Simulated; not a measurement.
## Is this Ga5Sb3As2 stable against decomposition?

Method: DFT PBE, scalar-relativistic, plane waves, PAW. All cells share a 420 eV cutoff and Γ-centred k meshes spaced at most about 0.3 Å⁻¹ (about 0.25 or finer for metals, 2π included). No spin polarisation.

Energies over the elements count from the elements' standard structures at the same level, with no fitted energy shifts.

All energies are static (0 K, no zero-point motion). These runs have no spin–orbit coupling, which can matter for Sb. The reference form of As is held partly by dispersion forces, which this level lacks.

The competitors are the elements and 8 reference phases of this chemical system (from databases or known types: Ga2SbAs, Ga3As, Ga3Sb, GaAs, GaSb, GaSb3, GaSbAs2, SbAs), relaxed at the same level; other known phases may be missing.

The candidate was reached from: Sb and As ordered on zinc blende sites.

```yaml
crystal:
  lattice:
    - [2.13432, 1.23225, 17.41105]
    - [-2.13432, 1.23225, 17.41105]
    - [0.00000, -2.46450, 17.41105]
  atoms:
    - { symbol: Ga, position: [0.99991, 0.99991, 0.99991] }
    - { symbol: Ga, position: [0.60449, 0.60449, 0.60449] }
    - { symbol: Ga, position: [0.20160, 0.20160, 0.20160] }
    - { symbol: Ga, position: [0.79867, 0.79867, 0.79867] }
    - { symbol: Ga, position: [0.39554, 0.39554, 0.39554] }
    - { symbol: Sb, position: [0.25282, 0.25282, 0.25282] }
    - { symbol: Sb, position: [0.84997, 0.84997, 0.84997] }
    - { symbol: Sb, position: [0.44713, 0.44713, 0.44713] }
    - { symbol: As, position: [0.65209, 0.65209, 0.65209] }
    - { symbol: As, position: [0.04777, 0.04777, 0.04777] }
```

Task: Where does it stand against these competitors?

Result: Not stable. Its formation energy is -0.210 eV/atom. The lowest competing mixture at this composition is this:

| phase | space group | source | share of atoms | ΔE_f (eV/atom) |
| --- | --- | --- | --- | --- |
| GaAs | F-43m (No. 216) | COD | 0.4000 | -0.352 |
| GaSb | F-43m (No. 216) | COD | 0.6000 | -0.166 |

The mixture lies at -0.240 eV/atom, and the candidate lies 30 meV/atom above it. The candidate matches no cell in the subsets of the Crystallography Open Database and the Materials Project at hand. Such a margin is small enough for a metastable phase. Whether it is a true minimum wasn't tested by phonons.
